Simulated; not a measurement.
## Two states of VF2

```xyz
6
Lattice="4.9402 0.0000 0.0000 0.0000 4.9402 0.0000 0.0000 0.0000 3.2475" Properties=species:S:1:pos:R:3 pbc="T T T"
V     0.0000    0.0000    0.0000
V     2.4701    2.4701    1.6237
F     1.5018    1.5018    0.0000
F     3.4384    3.4384    0.0000
F     3.9719    0.9683    1.6237
F     0.9683    3.9719    1.6237
```

Level: PBE, with U_eff = 3.1 eV on V d (all-electron-ortho-atomic projectors); 420 eV; 4×4×6 (shifted by 0.5, 0.5, 0 steps) mesh; fermi-dirac occupations (width 0.0107 eV); the program, fixed geometry.

State A: V1 down, V2 up (collinear spin). State B: V1 up, V2 up (collinear spin).

Task: Which state is lower, and how do they differ?

Result: They are level within 1 meV an atom.

```json
{"state": "A", "free energy (meV/atom)": "0.0", "largest moment in a small sphere (μB)": "2.30", "net moment (μB/cell)": "0.00", "gap on mesh (eV)": "3.25", "pressure (GPa)": "0.2", "largest force (eV/Å)": "0.04"}
{"state": "B", "free energy (meV/atom)": "0.5", "largest moment in a small sphere (μB)": "2.31", "net moment (μB/cell)": "6.00", "gap on mesh (eV)": "2.51", "pressure (GPa)": "0.2", "largest force (eV/Å)": "0.03"}
```

Origin: a known structure type with other elements, at an estimated volume, so it need not be a known compound. Caveats: the mesh misses a band edge that the path finds; an odd or shifted mesh can miss the band edges, so this level's true gap may be smaller.

Cost: of two timed runs behind this (inputs of 6 atoms), the shorter took 49 s of wall time and the longer 91 s, on one thread (processor not recorded). The program was a development build.
